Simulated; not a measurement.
Structure: ScIn3N4, ordered on the wurtzite lattice (Cm) with 8 atoms a cell, at its r2SCAN minimum. It is monoclinic, Cm (No. 8); conventional cell a = 12.828 Å, b = 3.542 Å, c = 6.119 Å, β = 118.4°, 15.28 Å³ an atom. In has 4 N at 2.16–2.17 Å; In has 4 N at 2.17 Å; N has 1 Sc at 2.11 Å and 3 In at 2.17 Å; N has 4 In at 2.16–2.17 Å; In has 4 N at 2.16–2.18 Å; Sc has 4 N at 2.11 Å; N has 2 Sc at 2.11 Å and 2 In at 2.17–2.18 Å; N has 1 Sc at 2.11 Å and 3 In at 2.16 Å.

```
In N Sc
1.0
     6.41351   -1.77114   -0.05848
     6.41351    1.77114   -0.05848
    -2.86408    0.00000    5.40729
In N Sc
3 4 1
Direct
  0.00268 0.00268 0.33331
  0.25177 0.25177 0.91902
  0.49960 0.49960 0.83394
  0.81012 0.81012 0.15032
  0.05966 0.05966 0.72645
  0.30655 0.30655 0.63415
  0.56652 0.56652 0.23166
  0.75312 0.75312 0.42115
```

3 runs of a plane-wave code on this cell differ in the functional (and in the settings that go with it). Levels are in eV from each run's valence top; v1 is the last filled band, c1 the first empty one.

Run A, mean stress -1.1 GPa (compression positive):

| point | v2 | v1 | c1 | c2 |
| --- | --- | --- | --- | --- |
| Γ | -0.07 | 0.00 | 1.71 | 4.63 |
| C | -1.08 | -0.71 | 5.06 | 5.12 |
| Y₂ | -0.11 | -0.09 | 3.83 | 4.24 |
| M₂ | -0.46 | -0.30 | 4.09 | 4.40 |

Run B, mean stress 0.0 GPa (compression positive):

| point | v2 | v1 | c1 | c2 |
| --- | --- | --- | --- | --- |
| Γ | -0.08 | 0.00 | 1.06 | 3.90 |
| C | -0.96 | -0.63 | 4.24 | 4.31 |
| Y₂ | -0.10 | -0.06 | 3.05 | 3.51 |
| M₂ | -0.43 | -0.29 | 3.34 | 3.64 |

Run C, mean stress -1.2 GPa (compression positive):

| point | v2 | v1 | c1 | c2 |
| --- | --- | --- | --- | --- |
| Γ | -0.05 | 0.00 | 2.37 | 5.34 |
| C | -1.09 | -0.72 | 5.79 | 5.84 |
| Y₂ | -0.10 | -0.09 | 4.55 | 4.96 |
| M₂ | -0.47 | -0.31 | 4.80 | 5.12 |

**Question.** Match the runs to r2SCAN, HSE06, PBE0.

**Answer.** A is HSE06, B is r2SCAN, C is PBE0. In order of the gap: r2SCAN 1.06, HSE06 1.71, PBE0 2.37 eV. The stress vanishes for r2SCAN, which relaxed the cell.

Values at 0 K without nuclear motion; spin polarisation is off, and the phase may be a hypothetical one.

The runs are scalar-relativistic, without spin-orbit coupling.

The stress of a hybrid is loosely converged in these runs.

The meshes of the hybrids are coarse, so their gaps aren't converged to the digits shown.

Wall time of the runs with 8 atoms in the input: PBE band structure, 24 s; r2SCAN single point, 40 s; PBE relaxation, 80 s; r2SCAN relaxation, 89 s; PBE0 single point, 3.3 min; HSE06 single point, 3.3 min. They ran on 4 threads of Arm Neoverse V2. Launch command: `dft run input.yaml --threads 4 --pin off --max-ram 6451MiB --backend cpu --events-out ev --progress --plain --runs-dir out`. Each time covers all that its run computed. The hosts were shared with other jobs. The program was a development build.
